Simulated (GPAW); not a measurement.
Crystal: CeN.

```
Ce N
1.0
     0.00000    2.50550    2.50550
     2.50550    0.00000    2.50550
     2.50550    2.50550    0.00000
Ce N
1 1
Cartesian
  2.5055 2.5055 2.5055
  0.0000 0.0000 0.0000
```

The cell was built by a generator and isn't the measured one.

Base run:

| Quantity | Value |
| --- | --- |
| Program | GPAW 26.7.0 |
| Functional | LDA |
| Potentials or basis | the program's PAW data sets (release 1.2.1) made for this functional |
| Cutoff | 600 eV |
| Basis | pw |
| k mesh | 7 × 7 × 7 |
| Occupations | gaussian, width 0.05 eV |
| Spin | collinear spin, ferromagnetic start |
| Starting moments | [1.0, 0.0] μB |
| Hubbard terms | Ce f U = 10 eV |

Its results: band gap on the k mesh none (metal or under the smearing width); pressure -14.0 GPa; net moment 0.00 μB per cell.

Task: The run is repeated on the same cell with these changes: hubbard terms from Ce f U = 10 eV to Ce f U = 1 eV. What comes out?

Result: Band gap on the k mesh none (metal or under the smearing width); pressure -9.8 GPa; net moment 0.00 μB per cell.

Caveats: the cutoff is short for stress and forces, so pressures can be off by a GPa or more; one-centre terms of the f shell are cut off; the magnetic or orbital state may not be the lowest; spin-orbit coupling is left out, which moves the levels of the heavy elements.

Of two timed runs behind this (inputs of 2 atoms), the shorter took 18 s of wall time and the longer 62 s, on one thread of Intel Xeon 6975P-C (Granite Rapids) or Intel Xeon Platinum 8488C (Sapphire Rapids). The hosts were shared, so the times are rough.
